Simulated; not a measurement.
All numbers below come from an electronic-structure code, DFT PBE, scalar-relativistic, plane waves, PAW. All cells share a 420 eV cutoff and Γ-centred k meshes spaced about 0.3 Å⁻¹ or finer (0.25 for metals, 2π included). No spin polarisation.

A search over trial structures of ZrB gave this relaxed cell.

```cif
data_structure
_symmetry_space_group_name_H-M 'R-3m:H'
_symmetry_Int_Tables_number 166
_cell_length_a 3.1925
_cell_length_b 3.1925
_cell_length_c 18.9062
_cell_angle_alpha 90.000
_cell_angle_beta 90.000
_cell_angle_gamma 120.000
_cell_volume 166.88
loop_
_atom_site_label
_atom_site_type_symbol
_atom_site_symmetry_multiplicity
_atom_site_Wyckoff_symbol
_atom_site_fract_x
_atom_site_fract_y
_atom_site_fract_z
_atom_site_occupancy
Zr1 Zr 6 c 0.00000 0.00000 0.90909 1
B1 B 6 c 0.66667 0.33333 0.99970 1
```

Q: Is it a true minimum?

A: As far as tested, yes. The phonons on a 3×3×3 q mesh of the computed 4-atom cell show no imaginary mode. (Phonon run: 12×12×12 k mesh, Gaussian smearing of 0.10 eV.) After random moves of the atoms it relaxes back. The optical modes at Γ run from 170 to 749 cm⁻¹. Around Zr lie 6 B at 2.52 Å and 6 Zr at 3.19 Å; around B lie 3 B at 1.84 Å and 6 Zr at 2.52 Å.

Phonons of metals hang on the k mesh and the smearing.

Wall-clock times, where recorded: PBE cell relaxation (4 atoms), 51 s on one thread; PBE phonon run, 27 min on 3 threads. They ran on Arm Neoverse V2. Each time covers all that its run computed. The hosts were shared, so the times are rough. The program was a development build.
